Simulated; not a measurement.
All numbers below come from DFT PBE, scalar-relativistic, plane waves, PAW. Settings: cutoff 420 eV, Γ-centred meshes spaced at most about 0.3 Å⁻¹, and about 0.25 Å⁻¹ or finer for metals (2π included), Gaussian smearing. No spin polarisation in the final relaxations.

These are static total energies at zero pressure. All come from trial cells, and lower structures may exist.

Question: Order these relaxed structures of GaPt3 by energy, lowest first, with the energy over the lowest of them.
A.

```xyz
4
Lattice="3.9423 0.0000 0.0000 0.0000 3.9423 0.0000 0.0000 0.0000 3.9423" Properties=species:S:1:pos:R:3 pbc="T T T"
Ga    0.0000    0.0000    0.0000
Pt    0.0000    1.9711    1.9711
Pt    1.9711    0.0000    1.9711
Pt    1.9711    1.9711    0.0000
```

B.

```xyz
4
Lattice="0.0000 3.1497 3.1497 3.1497 0.0000 3.1497 3.1497 3.1497 0.0000" Properties=species:S:1:pos:R:3 pbc="T T T"
Ga    0.0000    0.0000    0.0000
Pt    3.1497    3.1497    3.1497
Pt    1.5749    1.5749    1.5749
Pt    4.7246    4.7246    4.7246
```

Answer: A (0 meV/atom), B (173 meV/atom). Forms: A Cu3Au (L1_2) type, Pm-3m; B BiF3 (D0_3) type, Fm-3m. Counting all near atoms (those within 1.25 times the shortest distance at each site; a plus sign parts nearer from farther groups): A has Ga 12, Pt 12; B has Ga 8+6, Pt 8+6.

These runs have no spin–orbit coupling, which can matter for Pt. Cells relaxed within their symmetry can be saddle points. The part of the Crystallography Open Database at hand lists GaPt3 in space group No. 127, which no cell shown has. Some structure types and database cells were kept out of the candidates from the start, so a known form may be missing.

Time and hardware: of two of the runs behind this (PBE cell relaxation; inputs of 4 atoms), the shorter took 74 s of wall time and the longer 92 s, on one thread of Intel Xeon at 2.5 GHz (Skylake/Cascade Lake). Launch command: `dft run input.yaml --threads 1 --pin off --max-ram 2560MiB --backend cpu --events-out ev --progress --plain --runs-dir out`. The hosts were shared with other jobs. The program was a development build.
